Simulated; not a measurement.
The guess for Mg2BeS5 was made by a generator: species swapped into a database cell of Bi2CO5 (Fmm2, No. 42), with Mg on the Bi sites, Be on the C sites and S on the O sites. Its size is a rough estimate.

```cif
data_structure
_symmetry_space_group_name_H-M 'Fmm2'
_symmetry_Int_Tables_number 42
_cell_length_a 5.9772
_cell_length_b 15.4129
_cell_length_c 6.0778
_cell_angle_alpha 90.000
_cell_angle_beta 90.000
_cell_angle_gamma 90.000
_cell_volume 559.93
loop_
_atom_site_label
_atom_site_type_symbol
_atom_site_symmetry_multiplicity
_atom_site_Wyckoff_symbol
_atom_site_fract_x
_atom_site_fract_y
_atom_site_fract_z
_atom_site_occupancy
Mg1 Mg 8 c 0.00000 0.16139 0.00487 1
Be1 Be 4 a 0.50000 0.00000 0.04762 1
S1 S 4 a 0.50000 0.00000 0.28102 1
S2 S 8 c 0.00000 0.41876 0.93699 1
S3 S 8 b 0.25000 0.25000 0.25279 1
```

Method: DFT PBE, scalar-relativistic, plane waves, PAW. Cutoff 420 eV, Gaussian smearing, Γ-centred meshes. Cell and atoms relax first on a coarse mesh, the cell is then made exact in the group found at 0.06 to 0.08 Å, and last on a converged mesh; the steps can't lower the symmetry of their start. No spin polarisation.

A guess keeps its type if space group and coordination stay and the shape of the cell changes little (axis ratios within about 15 %, angles within 6°); the volume may change.

Problem. Will the relaxed cell still be of the starting type?

Solution. It doesn't keep its type. The symmetry stays Fmm2 (No. 42). The volume per atom stays near 17.5 Å³. The shortest distance goes from 1.42 Å (Be–S) to 2.06 Å (Be–S). Counting neighbours within 15 % of an atom's shortest distance, the start has Be 3, Mg 5, S 1/4 and the end Be 3, Mg 5, S 1/4/5. In detail, at the end Mg is surrounded by 5 S at 2.52–2.56 Å; Be has 1 S at 2.06 Å, 2 S at 2.25 Å and 2 S at 2.54 Å; S on a site of symmetry mm2 has 1 Be at 2.06 Å, 2 Mg at 2.52 Å and 2 Be at 2.54 Å; 2 more sites not described.

```cif
data_structure
_symmetry_space_group_name_H-M 'Fmm2'
_symmetry_Int_Tables_number 42
_cell_length_a 4.9949
_cell_length_b 22.1858
_cell_length_c 5.0631
_cell_angle_alpha 90.000
_cell_angle_beta 90.000
_cell_angle_gamma 90.000
_cell_volume 561.07
loop_
_atom_site_label
_atom_site_type_symbol
_atom_site_symmetry_multiplicity
_atom_site_Wyckoff_symbol
_atom_site_fract_x
_atom_site_fract_y
_atom_site_fract_z
_atom_site_occupancy
Mg1 Mg 8 c 0.00000 0.11340 0.89649 1
Be1 Be 4 a 0.50000 0.00000 0.97146 1
S1 S 4 a 0.50000 0.00000 0.37870 1
S2 S 8 c 0.00000 0.40011 0.89487 1
S3 S 8 b 0.25000 0.25000 0.39252 1
```

The last run used a 10×10×10 mesh for its 8-atom cell and Gaussian smearing of 0.10 eV. No dispersion correction is applied, so the spacing and binding between layers, chains or molecules are poorly described. A later test with randomly moved atoms led to a structure 112 meV/atom lower, so this end is a saddle point or a shallow minimum. Another cell of the same search, in P1, lies 112 meV/atom lower, so this cell isn't the stable form at this level.

In counts of neighbours, a slash parts the counts of unlike sites.

Time and hardware: 4 of the runs behind this (inputs of 8 atoms; 1 unconverged or failed) lasted 86 s to 5.5 min of wall time each, on one thread of Intel Xeon 6975P-C (Granite Rapids). Launch command: `dft run input.yaml --threads 1 --pin off --max-ram 2560MiB --backend cpu --events-out ev --progress --plain --runs-dir out`. The hosts were shared with other jobs. The program was a development build.
